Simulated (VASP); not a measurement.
HfS2: density of states with AM05+D4

Crystal: HfS2.

```
Hf S
1.0
     1.80588    1.04262    5.90739
    -1.80588    1.04262    5.90739
     0.00000   -2.08525    5.90739
Hf S
1 2
Direct
  0.50000 0.50000 0.50000
  0.75136 0.75136 0.75136
  0.24864 0.24864 0.24864
```

The cell was built by a generator and needn't be a form met in nature.

```
Program                 : VASP 6.6.1
Task                    : density of states
Functional              : AM05
Dispersion              : D4
Potentials or basis     : VASP PAW PBE potentials, release 64 (Hf_pv, S_h)
Cutoff                  : 900 eV
k mesh                  : 9 × 9 × 9
Occupations             : fermi-dirac, width 0.02 eV
Spin                    : no spin polarisation
k mesh for the DOS      : 14 × 14 × 14
Occupations for the DOS : tetrahedron
Further INCAR settings  : ALGO = Normal; EDIFF = 1e-07
```

| Quantity | Value |
| --- | --- |
| Valence electrons inside the program's atomic spheres | Hf 8.31; S 2.11 |
| Dispersion energy per atom | -0.156 eV |

Levels at points of the mesh, in eV from the valence-band top:
```
           k point  band 8  band 9  band 10  band 11  band 12  band 13  band 14  band 15
(0.00, 0.00, 0.00)   -2.77   -0.04    -0.04    -0.01     1.89     1.89     2.61     5.51
(0.50, 0.00, 0.00)   -2.96   -2.63    -1.61    -1.05     1.29     4.03     4.13     5.87
(0.50, 0.50, 0.00)   -2.47   -2.03    -1.31    -1.22     0.76     4.04     4.12     5.64
(0.50, 0.50, 0.50)   -2.71   -1.88    -0.20    -0.20     1.92     1.92     2.64     5.63
```

States per cell in windows of 1 eV (zero at the valence-band top; states under -8 eV left out):
| from (eV) | total | Hf1_d | S2_p | S3_p | Hf1_p | Hf1_s | S2_s |
| --- | --- | --- | --- | --- | --- | --- | --- |
| -8.0 | 0.00 | 0.00 | 0.00 | 0.00 | 0.00 | 0.00 | 0.00 |
| -7.0 | 0.00 | 0.00 | 0.00 | 0.00 | 0.00 | 0.00 | 0.00 |
| -6.0 | 0.02 | 0.00 | 0.00 | 0.00 | 0.00 | 0.00 | 0.00 |
| -5.0 | 1.54 | 0.13 | 0.12 | 0.12 | 0.02 | 0.14 | 0.01 |
| -4.0 | 2.66 | 0.30 | 0.24 | 0.24 | 0.16 | 0.06 | 0.01 |
| -3.0 | 3.51 | 0.64 | 0.36 | 0.36 | 0.12 | 0.03 | 0.01 |
| -2.0 | 3.14 | 0.25 | 0.39 | 0.39 | 0.21 | 0.02 | 0.01 |
| -1.0 | 1.23 | 0.05 | 0.18 | 0.18 | 0.06 | 0.00 | 0.00 |
| 0.0 | 0.04 | 0.02 | 0.00 | 0.00 | 0.00 | 0.00 | 0.00 |
| 1.0 | 1.33 | 0.66 | 0.04 | 0.04 | 0.01 | 0.02 | 0.00 |
| 2.0 | 1.44 | 0.79 | 0.05 | 0.05 | 0.01 | 0.01 | 0.00 |
| 3.0 | 2.28 | 1.44 | 0.07 | 0.07 | 0.01 | 0.02 | 0.00 |
| 4.0 | 1.44 | 0.91 | 0.02 | 0.02 | 0.01 | 0.03 | 0.01 |
| 5.0 | 1.53 | 0.66 | 0.04 | 0.04 | 0.03 | 0.02 | 0.02 |
| 6.0 | 0.01 | 0.00 | 0.00 | 0.00 | 0.00 | 0.00 | 0.00 |

Wall time 14 min on 1 thread of Intel(R) Xeon(R) 6975P-C (Granite Rapids), on a shared host, peak memory 1.1 GiB.

 Spin-orbit coupling is left out, which matters for the levels of Hf.
